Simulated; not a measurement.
Rb2ClF, ordered on the rocksalt lattice (R-3m) with 4 atoms a cell, relaxed with r2SCAN: 6 runs, each a construction of maximally localised Wannier functions. Space group R-3m (No. 166), trigonal; conventional cell a = 4.295 Å, c = 21.400 Å, 28.49 Å³ an atom. F has 6 Rb at 2.90 Å; Cl has 6 Rb at 3.23 Å; Rb has 3 F at 2.90 Å and 3 Cl at 3.23 Å. These are computed values for a spin-unpolarised cell that may be hypothetical; none is a measurement.

```yaml
crystal:
  lattice:
    - [2.14755, 1.23989, 7.13338]
    - [-2.14755, 1.23989, 7.13338]
    - [0.00000, -2.47978, 7.13338]
  atoms:
    - { symbol: F, position: [0.00000, 0.00000, 0.00000] }
    - { symbol: Cl, position: [0.50000, 0.50000, 0.50000] }
    - { symbol: Rb, position: [0.26339, 0.26339, 0.26339] }
    - { symbol: Rb, position: [0.73661, 0.73661, 0.73661] }
```

Windows count from the top of the filled bands; a dash means that no such window was set (without an outer window there is no disentanglement).

| functional | SCF mesh | trial orbitals | functions | mesh | window (eV) | frozen (eV) | Ω total (Å²) | Ω invariant (Å²) | largest spread (Å²) | least projectability | interpolation miss of the model's filled bands (eV, to the nearest computed level) |
| --- | --- | --- | --- | --- | --- | --- | --- | --- | --- | --- | --- |
| PBE | 6×6×6 | F s, F p, Cl s, Cl p | 8 | 6×6×6 | – | – | 7.74 | 6.74 | 1.34 | 0.94 | 0.001 |
| PBE | 6×6×6 | F p, Cl p | 6 | 4×4×4 | – | – | 7.06 | 7.04 | 1.54 | 0.97 | 0.005 |
| r2SCAN | 6×6×6 | F s, F p, Cl s, Cl p | 8 | 4×4×4 | – | – | 7.32 | 6.31 | 1.26 | 0.95 | 0.004 |
| r2SCAN | 6×6×6 | F p, Cl p | 6 | 4×4×4 | – | – | 6.90 | 6.89 | 1.51 | 0.97 | 0.004 |
| HSE06 | 4×4×4 | F s, F p, Cl s, Cl p | 8 | 4×4×4 | – | – | 7.32 | 6.31 | 1.26 | 0.95 | – |

Problem. Estimate from these rows what the further settings give.
```json
{"functional": "PBE", "SCF mesh": "6×6×6", "trial orbitals": "F s, F p, Cl s, Cl p", "functions": "8", "mesh": "4×4×4", "window (eV)": "–", "frozen (eV)": "–"}
```

Solution.
```json
{"functional": "PBE", "SCF mesh": "6×6×6", "trial orbitals": "F s, F p, Cl s, Cl p", "functions": "8", "mesh": "4×4×4", "window (eV)": "–", "frozen (eV)": "–", "Ω total (Å²)": "7.50", "Ω invariant (Å²)": "6.50", "largest spread (Å²)": "1.29", "least projectability": "0.94", "interpolation miss of the model's filled bands (eV, to the nearest computed level)": "0.005"}
```

For F s, F p, Cl s, Cl p with PBE the spread goes 7.50 Å² (4×4×4), 7.74 Å² (6×6×6): finite differences on a coarse mesh understate it.

Run times: 6 timed runs behind this (inputs of 4 atoms) needed 5.1 s to 2.5 min of wall time each (median 9.4 s), on 4 threads of Arm Neoverse N1. Launch command: `dft run input.yaml --threads 4 --pin off --max-ram 3686MiB --backend cpu --events-out ev --progress --plain --runs-dir out`. The hosts were shared with other jobs. The program was a development build.
